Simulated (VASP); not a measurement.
# Cu: density of states

Cu, Fm-3m (no. 225), 1 atom in the cell. R2SCAN; PAW potentials Cu (PBE set).

What the run is for: density of states.

## Input

INCAR:
```
  METAGGA = R2SCAN
  ISMEAR = -5
  LWAVE = F
  LCHARG = F
  NBANDS = 20
  PREC = Accurate
  LASPH = T
  LREAL = F
  ALGO = Normal
  EDIFF = 1E-6
  NELM = 120
  GGA_COMPAT = F
  ENCUT = 470
  LMIXTAU = T
  LMAXMIX = 4
  NEDOS = 4001
  LORBIT = 11
```

KPOINTS:
```
Automatic mesh
0
Gamma
  31 31 31
  0 0 0
```

POSCAR:
```
Cu
1.0
    0.0000000000      1.8075000000      1.8075000000
    1.8075000000      0.0000000000      1.8075000000
    1.8075000000      1.8075000000      0.0000000000
Cu
1
Direct
    0.0000000000      0.0000000000      0.0000000000
```

Commands:
```
cat potpaw_PBE.64/Cu/POTCAR > POTCAR
mpirun -np 1 vasp_std > vasp.out
```

## Result

- States at the Fermi level (1/eV/atom): 0.287
- Gap on the mesh (eV): 0.000
- Fermi level (eV): 7.419

VASP 6.6.1 took 316 s on 1 core (Intel Xeon 6975P-C (Granite Rapids)), a shared host.
